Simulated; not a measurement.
## How far is this Cs2B3 from the hull?

Level of theory: DFT PBE, scalar-relativistic, plane waves, PAW. Settings: cutoff 420 eV, Γ-centred meshes spaced at most about 0.3 Å⁻¹, and about 0.25 Å⁻¹ or finer for metals (2π included), Gaussian smearing. No spin polarisation.

The zero of energy is the elements' standard structures at the same level; no fitted shifts are applied.

Temperature and zero-point effects are left out.

The only competitors are the elements: no database compound of this system was among the rivals.

The candidate was reached from: random cell.

```
Cs B
1.0
     6.54999    0.00000    0.00000
    -3.27500    5.67246    0.00000
     0.00000    0.00000    7.33243
Cs B
4 6
Direct
  0.33333 0.66667 0.00000
  0.66667 0.33333 0.00000
  0.00000 0.00000 0.50000
  0.00000 0.00000 0.00000
  0.50000 0.00000 0.61032
  0.00000 0.50000 0.61032
  0.50000 0.50000 0.61032
  0.00000 0.50000 0.38968
  0.50000 0.00000 0.38968
  0.50000 0.50000 0.38968
```

Question: Is it stable, and against what?

Answer: Not stable. Its formation energy is 1.637 eV/atom. The lowest competing mixture at this composition is this:

| phase | space group | source | share of atoms | ΔE_f (eV/atom) |
| --- | --- | --- | --- | --- |
| Cs | - | element | 0.4000 | -0.0025 |
| B | - | element | 0.6000 | 0.000 |

The lowest database cell of Cs (-0.0025) lies slightly below the reference, hence the non-zero entry.

The mixture lies at -0.001 eV/atom, and the candidate lies 1.64 eV/atom above it. The candidate matches no cell in the subsets of the Crystallography Open Database and the Materials Project at hand. The margin is far too high for a likely synthesis. It holds B–B pairs (shortest 1.62 Å).
